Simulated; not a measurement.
ScAs5: competing structures

These are results of an electronic-structure code, DFT PBE, scalar-relativistic, plane waves, PAW, not measurements. All cells share a 420 eV cutoff and Γ-centred k meshes spaced at most about 0.3 Å⁻¹ (about 0.25 or finer for metals, 2π included). No spin polarisation.

The zero of energy is the elements' standard structures at the same level; no fitted shifts are applied.

Temperature and zero-point effects are left out. Only the structures computed here compete, so a lower one can exist. For metals, differences of a few meV/atom aren't resolved. The reference form of As is held partly by dispersion forces, which this level lacks.

Invented guesses were relaxed alike, and ends that match in structure were merged. ΔE counts from the first row. Coordination counts As atoms around Sc (those within 1.25 times the shortest such distance or 1.15 times the sum of covalent radii, 1.27 where that leaves under three; a plus sign parts nearer from farther groups). The ends were matched against large subsets of the Crystallography Open Database and the Materials Project, so a missing match doesn't prove that a structure is unreported.

```tsv
#	reached from	type and space group	atoms	Å³/atom	coordination	ΔE (meV/atom)	gap on mesh (eV)	in databases
1	MgHg5 type (P-6m2)	P-6m2 (No. 187)	6	21.2	Sc 6	0	0.00	no match
2	HfNi5 type (F-43m)	F-43m (No. 216)	6	19.9	Sc 16	182	0.00	no match
3	random cell	R-3m (No. 166)	6	25.1	Sc 8	187	0.00	no match
4	TbCu5 type (P6/mmm)	CaCu5, P6/mmm (No. 191)	6	21.2	Sc 6+12	269	0.00	no match
```

The lowest: Space group P-6m2 (No. 187), hexagonal, a = 3.743 Å, c = 10.477 Å. Sc has 6 As at 2.76 Å; around As on a site of symmetry 3m lie 6 As at 2.77–2.80 Å; As on a site of symmetry -6m2 is surrounded by 6 As at 2.80 Å; around As on a second site of symmetry 3m lie 3 Sc at 2.76 Å and 3 As at 2.77 Å. Its energy over the elements is −0.07 eV/atom. Whether it is stable depends on the other phases of the system, which aren't compared here. An observed structure of this formula, if there is one, may be missing.

Space group P-6m2 (No. 187). a = 3.743 Å, b = 3.743 Å, c = 10.477 Å, α = 90.00°, β = 90.00°, γ = 120.00°
| atom | site | symmetry | x | y | z |
| --- | --- | --- | --- | --- | --- |
| Sc | 1f | -6m2 | 0.6667 | 0.3333 | 0.5000 |
| As | 2i | 3m. | 0.6667 | 0.3333 | 0.8296 |
| As | 1a | -6m2 | 0.0000 | 0.0000 | 0.0000 |
| As | 2g | 3m. | 0.0000 | 0.0000 | 0.3365 |

The second: Space group F-43m (No. 216), cubic, a = 7.820 Å. Around Sc lie 16 As at 3.24–3.39 Å; As on a site of symmetry 3m has 6 As at 2.75–2.78 Å, 3 As at 3.24 Å and 3 Sc at 3.24 Å; As on a site of symmetry -43m has 12 As at 3.24 Å and 4 Sc at 3.39 Å. Counting As atoms around Sc, the first has Sc 6 and the second has Sc 16. Cells relaxed within their symmetry can be saddle points.

```cif
data_structure
_symmetry_space_group_name_H-M 'F-43m'
_symmetry_Int_Tables_number 216
_cell_length_a 7.8204
_cell_length_b 7.8204
_cell_length_c 7.8204
_cell_angle_alpha 90.000
_cell_angle_beta 90.000
_cell_angle_gamma 90.000
_cell_volume 478.29
loop_
_atom_site_label
_atom_site_type_symbol
_atom_site_symmetry_multiplicity
_atom_site_Wyckoff_symbol
_atom_site_fract_x
_atom_site_fract_y
_atom_site_fract_z
_atom_site_occupancy
Sc1 Sc 4 b 0.50000 0.00000 0.00000 1
As1 As 16 e 0.37547 0.12453 0.37547 1
As2 As 4 d 0.25000 0.25000 0.75000 1
```

Some candidate types were left out of the draw beforehand, so a known form may be missing.
